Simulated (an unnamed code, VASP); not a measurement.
MgO2 in VASP and in the unnamed code

```xyz
6
Lattice="-2.0737 2.0737 2.4925 2.0737 -2.0737 2.4925 2.0737 2.0737 -2.4925" Properties=species:S:1:pos:R:3 pbc="T T T"
Mg    0.0000    0.0000    1.2462
Mg    0.0000    0.0000    3.7387
O     0.5097    2.5834    0.0000
O     1.5639   -0.5097    2.4925
O     1.5639    0.5097    0.0000
O     0.5097    1.5639    2.4925
```

Alike in both runs: functional PBE; k mesh 8 × 8 × 8; no spin polarisation.

The unnamed code relaxed the structure, and its values are those at the end. VASP's run is a single point on that final structure, the one shown.

|  | VASP | unnamed code |
| --- | --- | --- |
| version | VASP 6.6.1 | unnamed code |
| potentials or method | VASP PAW PBE potentials, release 64 (Mg, O) | scalar-relativistic, plane waves, PAW |
| plane-wave cutoff (eV) | 520 | 600 |
| occupations | gaussian, width 0.01 eV | fixed |
| valence electrons in the cell | 28 | 44 |

|  | VASP | unnamed code | unnamed code less VASP |
| --- | --- | --- | --- |
| gap on the k mesh at the Fermi level (eV) | 3.36 | 3.41 | +0.041 |
| least direct gap on the mesh (eV) | 4.28 | 4.31 | +0.039 |
| rms of the force components (eV/Å) | 0.103 | 0.002 | -0.1007 |

The two sets of potentials don't hold the same shells in valence.

 A k mesh can miss the band edges.

Cost of the runs:

- unnamed code: 19 s of wall time on 2 threads of an Arm Neoverse V1, started by `dft run input.yaml --threads 2 --pin off --max-ram 6144MiB --backend cpu --events-out ev --progress --plain --runs-dir out`.

Each time is that of a single run on a shared host, so it is rough. The unnamed code's time covers its whole relaxation, of 6 steps. The unnamed code was a development build.
